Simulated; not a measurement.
A trial form of Ni2Te2O

The calculation used DFT PBE, scalar-relativistic, plane waves, PAW. Cutoff 420 eV, Gaussian smearing, Γ-centred meshes. Cell and atoms relax first on a coarse mesh, the cell is then made exact in the group found at 0.06 to 0.08 Å, and last on a converged mesh; the steps can't lower the symmetry of their start. Collinear spin, starting moments Ni 2.0 (×2) μB; the moments died out early, so the last step has no spin.

The guess for Ni2Te2O was proposed by analogy with related compounds (P-3m1, No. 164). Its size is a guess.

```cif
data_structure
_symmetry_space_group_name_H-M 'P-3m1'
_symmetry_Int_Tables_number 164
_cell_length_a 3.7000
_cell_length_b 3.7000
_cell_length_c 7.9000
_cell_angle_alpha 90.000
_cell_angle_beta 90.000
_cell_angle_gamma 120.000
_cell_volume 93.66
loop_
_atom_site_label
_atom_site_type_symbol
_atom_site_symmetry_multiplicity
_atom_site_Wyckoff_symbol
_atom_site_fract_x
_atom_site_fract_y
_atom_site_fract_z
_atom_site_occupancy
Ni1 Ni 2 d 0.66667 0.33333 0.88000 1
Te1 Te 2 d 0.33333 0.66667 0.69000 1
O1 O 1 a 0.00000 0.00000 0.00000 1
```

The zero of energy is the elements' standard structures at the same level (O₂ as a molecule); no fitted shifts are applied.

Question: Which structure results?

Answer: The symmetry stays P-3m1 (No. 164). The volume per atom shrinks by 2.4 %, from 18.7 to 18.3 Å³. The shortest distance goes from 2.34 Å (Ni–O) to 2.25 Å (Ni–O). The ratio c/a of the conventional cell changes by a factor of 1.24. Conventional cell: a = 3.414 Å, c = 9.056 Å. Ni has 3 O at 2.25 Å and 3 Te at 2.50 Å; Te has 3 Ni at 2.50 Å; O has 6 Ni at 2.25 Å.

```cif
data_structure
_symmetry_space_group_name_H-M 'P 1'
_symmetry_Int_Tables_number 1
_cell_length_a 3.4136
_cell_length_b 3.4136
_cell_length_c 9.0561
_cell_angle_alpha 90.000
_cell_angle_beta 90.000
_cell_angle_gamma 120.000
_cell_volume 91.39
loop_
_atom_site_label
_atom_site_type_symbol
_atom_site_fract_x
_atom_site_fract_y
_atom_site_fract_z
_atom_site_occupancy
Ni1 Ni 0.66667 0.33333 0.87942 1
Ni2 Ni 0.33333 0.66667 0.12058 1
Te1 Te 0.33333 0.66667 0.70999 1
Te2 Te 0.66667 0.33333 0.29001 1
O1 O 0.00000 0.00000 0.00000 1
```

Question: Give its energy and gap.

Answer:

| Quantity | Value |
| --- | --- |
| Energy over the elements | −0.15 eV/atom |
| Gap on the 12×12×4 mesh of the 5-atom cell | 0 eV (a metal) |

The last run used Gaussian smearing of 0.10 eV. No dispersion correction is applied, so the spacing and binding between layers, chains or molecules are poorly described. These runs have no spin–orbit coupling, which can matter for Te. No Hubbard U is applied to the 3d shell of Ni. The reference form of Te is held partly by dispersion forces, which this level lacks. Trial moments died out on the coarse mesh, so the last step has no spin; another magnetic start might hold. Symmetry constrained the relaxation, so the result can be a saddle point. Another cell of the same search, in I4/mmm, lies 103 meV/atom lower, so this cell isn't the stable form at this level.

Time and hardware: 3 of the runs behind this (PBE cell relaxation; inputs of 5 atoms) took 52 s to 3.8 min of wall time each, on one thread of Intel Xeon Platinum 8259CL (Skylake/Cascade Lake). Launch command: `dft run input.yaml --threads 1 --pin off --max-ram 2560MiB --backend cpu --events-out ev --progress --plain --runs-dir out`. The hosts were shared with other jobs. The program was a development build.
